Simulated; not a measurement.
Computed with an electronic-structure code, DFT PBE, scalar-relativistic, plane waves, PAW. All cells share a 420 eV cutoff and Γ-centred k meshes spaced at most about 0.3 Å⁻¹ (about 0.25 or finer for metals, 2π included). No spin polarisation.

Formation energies are uncorrected and refer to the elements' standard structures at the same level (O₂ as a molecule).

All energies are static (0 K, no zero-point motion). Only the structures computed here compete, so a lower one can exist. These runs have no spin–orbit coupling, which can matter for Bi and Sb. An odd number of electrons in the primitive cell allows no gap without spin; a larger cell or a magnetic state could open one.

A search for BiSb₂O₂ gave 6 distinct relaxed structures. Coordination counts O atoms around Bi and Sb (those within 1.25 times the shortest such distance or 1.15 times the sum of covalent radii, 1.27 where that leaves under three; the shortest distance is added where it exceeds 1.18 times the sum of covalent radii; a slash parts the counts of unlike sites). Cells relaxed within their symmetry can be saddle points.

Task: What is the best candidate for BiSb₂O₂?

Result: The one with space group I4/mmm (No. 139), reached from: TmFe2Ge2 type (I4/mmm). It has a = 3.806 Å, c = 14.057 Å, 20.4 Å³/atom, no gap on the mesh. Sb has 4 O at 2.28 Å and 4 Bi at 3.51 Å; Bi is surrounded by 8 Sb at 3.51 Å, 4 Bi at 3.81 Å and 8 O at 4.00 Å; around O lie 4 Sb at 2.28 Å, 4 O at 2.69 Å, 4 O at 3.81 Å and 4 Bi at 4.00 Å. Its energy over the elements is −0.57 eV/atom. Whether it is stable depends on the other phases of the system, which aren't compared here. An observed structure of this formula, if there is one, may be missing.

```cif
data_structure
_symmetry_space_group_name_H-M 'I4/mmm'
_symmetry_Int_Tables_number 139
_cell_length_a 3.8061
_cell_length_b 3.8061
_cell_length_c 14.0567
_cell_angle_alpha 90.000
_cell_angle_beta 90.000
_cell_angle_gamma 90.000
_cell_volume 203.63
loop_
_atom_site_label
_atom_site_type_symbol
_atom_site_symmetry_multiplicity
_atom_site_Wyckoff_symbol
_atom_site_fract_x
_atom_site_fract_y
_atom_site_fract_z
_atom_site_occupancy
Sb1 Sb 4 e 0.50000 0.50000 0.16074 1
Bi1 Bi 2 a 0.00000 0.00000 0.00000 1
O1 O 4 d 0.00000 0.50000 0.25000 1
```

Task: How much higher is the P-3m1 structure with 21.0 Å³/atom and coordination Bi 6 from 4.0 Å, Sb 4 (reached from: Tm2SO2 type (P-3m1))?

Result: 105 meV/atom. It has no gap on its mesh.

Task: How much higher is the P4/mmm structure with 22.5 Å³/atom and coordination Bi 8 from 3.6 Å, Sb 2/8 from 3.2 Å (reached from: random cell)?

Result: 0.76 eV/atom. It has no gap on its mesh.
